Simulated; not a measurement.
**Structure optimisation: nickel, dhcp**

All numbers below come from an electronic-structure code, DFT, PBEsol, plane waves (420 eV) with PAW, scalar-relativistic. (PAW data from PBE, frozen cores regenerated.)

k-point mesh 14×14×4, Fermi-Dirac smearing 0.1 eV, no spin polarisation. Cell and atoms relax.

Starting structure:

```yaml
crystal:
  lattice:
    - [2.491755966, 0.0, 0.0]
    - [-1.245877983, 2.1579239666, 0.0]
    - [0.0, 0.0, 8.138074985]
  atoms:
    - { symbol: Ni, position: [0.0, 0.0, 0.0] }
    - { symbol: Ni, position: [0.0, 0.0, 0.5] }
    - { symbol: Ni, position: [0.3333333333, 0.6666666667, 0.25] }
    - { symbol: Ni, position: [0.6666666667, 0.3333333333, 0.75] }
hamiltonian:
  xc: pbesol
  pseudopotentials:
    kind: paw
    paw:
      Ni: "pseudopotentials/Ni.paw"
basis:
  ecutwfc: 420
  fft_grid_basis: typed
kpoints:
  mp_grid: { grid: [14, 14, 4], shift: [0, 0, 0] }
magnetization:
  spin_polarized: false
scf:
  occupations: { method: fermi_dirac, width: 0.1 }
relax:
  max_steps: 60
  f_tol: 0.01
  cell: {}
```

Q: What cell does the relaxation end in?

A: P6_3/mmc with a = 2.445 Å, c = 8.010 Å (c/a = 3.276); 10.37 Å³ per atom against 10.94 at the start (-5.2 %).

Q: How much energy does the relaxation gain?

A: 20.5 meV per atom.

Spin polarisation is off here; a magnetic state may lie lower.

The PBEsol relaxation behind this (4 atoms in its input) took 17 s of wall time on 2 threads of Arm Neoverse V1. The host was shared, so the time is rough. The program was a development build.
